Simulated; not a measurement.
A trial cell of LiPdC, before relaxation:

```
Li Pd C
1.0
     3.72862    0.00000    0.00000
    -1.86431    3.22908    0.00000
     0.00000    0.00000    6.05931
Li Pd C
2 2 2
Direct
  0.00000 0.00000 0.99410
  0.00000 0.00000 0.49410
  0.33333 0.66667 0.28860
  0.66667 0.33333 0.78860
  0.33333 0.66667 0.70000
  0.66667 0.33333 0.20000
```

Computed with DFT PBE, scalar-relativistic, plane waves, PAW. Cutoff 420 eV, Gaussian smearing, Γ-centred meshes. Cell and atoms relax first on a coarse mesh and then on a finer one. In between, the cell is made exact in the group found at 0.06 Å. In metals the finer mesh still leaves noise of several meV/atom or more. The steps can't lower the symmetry of their start. No spin polarisation in the relaxation; trial moments died out in a coarse test.

A guess keeps its type if space group and coordination stay and the shape of the cell changes little (axis ratios within about 15 %, angles within 6°); the volume may change.

**Question.** Does it keep its structure type, or change into something else?

**Answer.** It doesn't keep its type. The symmetry stays P6_3mc (No. 186). The volume per atom grows by 6.7 %, from 12.2 to 13.0 Å³. The shortest distance goes from 2.22 Å (Pd–C) to 2.00 Å (Pd–C). The ratio c/a of the conventional cell changes by a factor of 1.72. Counting neighbours within 15 % of an atom's shortest distance, the start has C 7, Li 12, Pd 7 and the end C 6, Li 3, Pd 3. In detail, at the end Li is surrounded by 3 C at 2.24 Å, 3 Pd at 2.76 Å, 3 Pd at 3.00 Å and 6 Li at 3.18 Å; Pd is surrounded by 3 C at 2.00 Å, 3 Li at 2.76 Å, 3 Li at 3.00 Å and 6 Pd at 3.18 Å; C is surrounded by 3 Pd at 2.00 Å and 3 Li at 2.24 Å.

```cif
data_structure
_symmetry_space_group_name_H-M 'P6_3mc'
_symmetry_Int_Tables_number 186
_cell_length_a 3.1795
_cell_length_b 3.1795
_cell_length_c 8.8880
_cell_angle_alpha 90.000
_cell_angle_beta 90.000
_cell_angle_gamma 120.000
_cell_volume 77.81
loop_
_atom_site_label
_atom_site_type_symbol
_atom_site_symmetry_multiplicity
_atom_site_Wyckoff_symbol
_atom_site_fract_x
_atom_site_fract_y
_atom_site_fract_z
_atom_site_occupancy
Li1 Li 2 a 0.00000 0.00000 0.03537 1
Pd1 Pd 2 b 0.33333 0.66667 0.26769 1
C1 C 2 b 0.33333 0.66667 0.67964 1
```

Energies over the elements count from the elements' standard structures at the same level, with no fitted energy shifts.

**Question.** At what energy does it end?

**Answer.** +0.41 eV/atom. It can't be a ground state, since the elements alone are lower.

The last run used a 12×12×4 mesh (in the run's order of axes) for its 6-atom cell and Gaussian smearing of 0.10 eV. The reference form of C is held partly by dispersion forces, which this level lacks. A later test with randomly moved atoms came back to the same energy, though modes that don't fit the test's cell weren't probed.

Wall time of the runs with 6 atoms in the input, where recorded: PBE single point (2 runs), 1.1 to 3.6 s each; PBE cell relaxation (3 runs), 7.3 s to 2.5 min each. They ran on one thread of AMD EPYC 9R45 (Zen 5). Launch command: `dft run input.yaml --threads 1 --pin off --max-ram 2560MiB --backend cpu --events-out ev --progress --plain --runs-dir out`. Each time covers all that its run computed. The hosts were shared, and the program was a development build.
